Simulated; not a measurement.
**How settings move the results for LaBi**

```xyz
2
Lattice="0.0000 3.3298 3.3298 3.3298 0.0000 3.3298 3.3298 3.3298 0.0000" Properties=species:S:1:pos:R:3 pbc="T T T"
La    0.0000    0.0000    0.0000
Bi    3.3298    3.3298    3.3298
```

Atoms are numbered in the order listed.

The structure comes from a relaxation in the same program, started in the rocksalt type, and has space group Fm-3m. Whether it is a known phase or the ground state wasn't checked.

No spin–orbit coupling, which matters for the heavy atoms here.

All numbers below come from DFT, PBE, all-electron LAPW, scalar-relativistic.

Numerical set-up: a Γ-centred 11×11×11 k mesh, Fermi–Dirac smearing of 0.05 eV, basis error target 1 meV/atom, no spin polarisation. One setting is then changed at a time.

```
basis error target (meV/atom)  free energy less the base's (meV/atom)  P (GPa)  cutoff chosen (eV)
                     1 (base)                                     0.0     0.04                 159
                            3                                     0.5     0.04                 139
                           10                                     2.6     0.06                 119
                           30                                     7.8     0.09                 101
                          0.1                                    -0.3     0.04                 202
```

Cost: 5 timed runs behind this (inputs of 2 atoms) needed 12 to 35 s of wall time each (median 16 s), on one thread of Intel Xeon 6975P-C (Granite Rapids), where recorded. Some hosts were shared, and the program was a development build.
